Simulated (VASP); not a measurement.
TlBr (rocksalt): one r²SCAN single-point calculation in two programs

```
Tl Br
1.0
     0.00000    3.34072    3.34072
     3.34072    0.00000    3.34072
     3.34072    3.34072    0.00000
Tl Br
1 1
Direct
  0.00000 0.00000 0.00000
  0.50000 0.50000 0.50000
```

The two codes use different PAW datasets and cutoffs. VASP's cell holds 20 valence electrons and the unnamed code's 20. The unnamed code's stress includes a Pulay correction; VASP's doesn't.

Cutoffs: 520 eV in VASP, 500 eV in the unnamed code. k meshes: 6×6×6 and 6×6×6.

```csv
,VASP,unnamed code
gap between bands v and c,2.51 eV,2.50 eV
least direct gap,2.51 eV,2.50 eV
pressure,0.0 GPa,0.0 GPa
```

Band v is the last that the valence electrons fill when counted band by band, and c is the next. Levels in eV from the top of v, the unnamed code:

```csv
point,v−1,v,c,c+1
Γ,-1.71,-1.71,6.66,6.66
X,-2.22,-2.22,5.56,6.15
W,-2.65,-0.88,4.33,5.38
K,-1.98,-1.36,4.51,5.42
L,-1.56,0.00,2.50,4.58
```

VASP:

```csv
point,v−1,v,c,c+1
Γ,-1.70,-1.70,6.66,6.66
X,-2.21,-2.21,5.57,6.16
W,-2.64,-0.88,4.34,5.39
K,-1.97,-1.36,4.51,5.42
L,-1.55,0.00,2.51,4.59
```

Time and hardware: the r2SCAN single point behind this (2 atoms in its input) needed 67 s of wall time on one MPI rank of Intel Xeon Platinum 8488C. Launch command: `mpirun -np 1 vasp_std`. The host was shared, so the time is rough.
